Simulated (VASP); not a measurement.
# BeS: convergence, density of states

BeS, F-43m (no. 216), 2 atoms in the cell. SCAN; PAW potentials S, Be (PBE set). VASP 6.6.1.

Wanted: density of states by 0.5 eV bins within 20 %.

What the run is for: density of states.

POSCAR:
```
BeS
1.0
    0.0000000000      2.4250000000      2.4250000000
    2.4250000000      0.0000000000      2.4250000000
    2.4250000000      2.4250000000      0.0000000000
S Be
1 1
Direct
    0.7500000000      0.7500000000      0.7500000000
    0.0000000000      0.0000000000      0.0000000000
```

The series start from Plane-wave cutoff (eV): 300; k-point mesh: 13 × 13 × 13; Energy points (NEDOS): 2001; Occupations for the DOS: ISMEAR=-5; Electronic threshold (eV): 1e-6; Precision mode (PREC): Accurate. Each series keeps the choices made before it, and each single choice may use up half of a tolerance.

## Plane-wave cutoff (eV)

| Plane-wave cutoff (eV) | Density of states by 0.5 eV bins, largest deviation against the largest value | SCF iterations | Time (s) |
|---|---|---|---|
| 210 | 2.4 % | 25 | 12 |
| 260 | 3.7 % | 17 | 20 |
| 300 | 5.8 % | 32 | 40 |
| 340 | 3.4 % | 23 | 29 |
| 420 | 0.047 % | 23 | 30 |
| 520 (reference) | 0 % | 21 | 69 |

## k-point mesh

| k-point mesh | Density of states by 0.5 eV bins, largest deviation against the largest value | SCF iterations | Time (s) |
|---|---|---|---|
| 5 × 5 × 5 | 23 % | 23 | 3.8 |
| 7 × 7 × 7 | 12 % | 25 | 5.1 |
| 9 × 9 × 9 | 8.9 % | 25 | 6.9 |
| 11 × 11 × 11 | 5.2 % | 25 | 9.1 |
| 13 × 13 × 13 | 5 % | 25 | 12 |
| 15 × 15 × 15 | 5.5 % | 25 | 14 |
| 19 × 19 × 19 | 1.5 % | 25 | 25 |
| 23 × 23 × 23 | 0.84 % | 18 | 36 |
| 29 × 29 × 29 (reference) | 0 % | 25 | 73 |

## Energy points (NEDOS)

| Energy points (NEDOS) | Density of states by 0.5 eV bins, largest deviation against the largest value | SCF iterations | Time (s) |
|---|---|---|---|
| 301 | 8.3 % | 25 | 9.2 |
| 501 | 5.1 % | 25 | 9.0 |
| 1001 | 0.85 % | 25 | 8.8 |
| 2001 | 0.6 % | 25 | 6.9 |
| 4001 (reference) | 0 % | 25 | 7.6 |

## Occupations for the DOS

| Occupations for the DOS | Density of states by 0.5 eV bins, largest deviation against the largest value | SCF iterations | Time (s) |
|---|---|---|---|
| ISMEAR=-5 | 0 % | 25 | 9.2 |
| ISMEAR=-4 | 0 % | 25 | 7.7 |
| ISMEAR=0 SIGMA=0.05 | 23 % | 25 | 7.6 |
| ISMEAR=0 SIGMA=0.1 | 19 % | 25 | 7.5 |
| ISMEAR=-15 SIGMA=0.025 | 0 % | 25 | 7.6 |

## Electronic threshold (eV)

| Electronic threshold (eV) | Density of states by 0.5 eV bins, largest deviation against the largest value | SCF iterations | Time (s) |
|---|---|---|---|
| 0.001 | 0.63 % | 14 | 4.4 |
| 0.0001 | 0.096 % | 17 | 5.3 |
| 1e-5 | 0.084 % | 18 | 5.6 |
| 1e-6 (reference) | 0 % | 25 | 9.2 |

## Precision mode (PREC)

| Precision mode (PREC) | Density of states by 0.5 eV bins, largest deviation against the largest value | SCF iterations | Time (s) |
|---|---|---|---|
| Normal | 1.4 % | 13 | 2.9 |
| Accurate (reference) | 0 % | 14 | 4.4 |

## Question

The rows run from the loosest to the tightest (no order: occupations for the DOS). For each series: choose the loosest value from which every tighter one stays within half of the tolerance; where there is no order, keep the first row unless others stay within half of the tolerance and take at least 30 % less time, and then take the fastest.

## Answer

- Plane-wave cutoff (eV): 210
- k-point mesh: 9 × 9 × 9
- Energy points (NEDOS): 301
- Occupations for the DOS: ISMEAR=-5
- Electronic threshold (eV): 0.001
- Precision mode (PREC): Normal

## All choices together

| Input | Density of states by 0.5 eV bins, largest deviation against the largest value | Time (s) |
|---|---|---|
| the program's defaults in the DOS step but for cutoff and precision (naive) | 43 % | 1.7 |
| chosen settings | 9.8 % | 2.9 |
| reference settings throughout | 0 % | 572 |

The tolerance is met.

## The input

INCAR:
```
METAGGA = SCAN
ISMEAR = -5
LWAVE = F
LCHARG = F
NBANDS = 20
PREC = Normal
LASPH = T
LREAL = F
ALGO = Normal
EDIFF = 0.001
NELM = 120
GGA_COMPAT = F
ENCUT = 210
EFERMI = MIDGAP
LMIXTAU = T
NEDOS = 301
LORBIT = 11
KPAR = 2
```

KPOINTS:
```
Automatic mesh
0
Gamma
  9 9 9
  0 0 0
```

Commands:
```
cat potpaw_PBE.64/S/POTCAR potpaw_PBE.64/Be/POTCAR > POTCAR
mpirun -np 2 vasp_std > vasp.out
```

The chosen input took VASP 6.6.1 2.9 s on 2 cores (Intel Xeon 6975P-C (Granite Rapids)), a shared host.

## An input that fails: broadening that wipes out the structure

It runs to its end, but against the unchanged starting input it is off by 31 % in the density of states by 0.5 eV bins.

Changes against the starting input:
```
- ISMEAR = -5
- NELM = 120
+ ISMEAR = 0
+ NELM = 66
+ SIGMA = 0.5
```
